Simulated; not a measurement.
MgGeP2, ordered on the zincblende lattice (P-4m2) with 4 atoms a cell (r2SCAN geometry), in the program:

```yaml
crystal:
  lattice:
    - [3.85193, 0.00000, 0.00000]
    - [0.00000, 3.85193, 0.00000]
    - [0.00000, 0.00000, 5.92098]
  atoms:
    - { symbol: Mg, position: [0.00000, 0.00000, 0.00000] }
    - { symbol: P, position: [0.00000, 0.50000, 0.26930] }
    - { symbol: Ge, position: [0.50000, 0.50000, 0.50000] }
    - { symbol: P, position: [0.50000, 0.00000, 0.73070] }
```

G0W0@r2SCAN with 481 empty bands, a screening cutoff of 180 eV and a 4×4×2 mesh (PAW, contour deformation) gives 1.046 eV over the mesh points, from an r2SCAN gap of 0.575 eV; it sums over 498 bands with 493 plane waves in the screening and a wave cutoff of 500 eV. The G0W0 figures hold for the stated bands, cutoff and mesh and aren't extrapolated. (Calculated; spin-unpolarised; the phase may be known or hypothetical.)

Task: Estimate the gap with empty bands 199, screening cutoff 100 eV.

Result: 1.059 eV (+0.013 eV), from a Kohn-Sham gap of 0.575 eV.

Task: Estimate the gap with starting point HSE06.

Result: 1.330 eV (+0.284 eV), from a Kohn-Sham gap of 1.052 eV.

Task: Estimate the gap with starting point PBE0.

Result: 1.545 eV (+0.499 eV), from a Kohn-Sham gap of 1.727 eV.

Task: Estimate the gap with mesh 6×6×4, empty bands 142, screening cutoff 80 eV.

Result: 1.152 eV (+0.106 eV), from a Kohn-Sham gap of 0.569 eV.

The runs are scalar-relativistic, without spin-orbit coupling.

The program warns that the k mesh is coarse for exact exchange in some of these runs, so their gaps aren't converged.

Timing: 5 timed runs behind this (inputs of 4 atoms) took 35 s to 2 min of wall time each (median 1.9 min), on one NVIDIA H100 GPU, with 2 threads of AMD EPYC 7R13 (Zen 3). The hosts were shared, and the program was a development build.
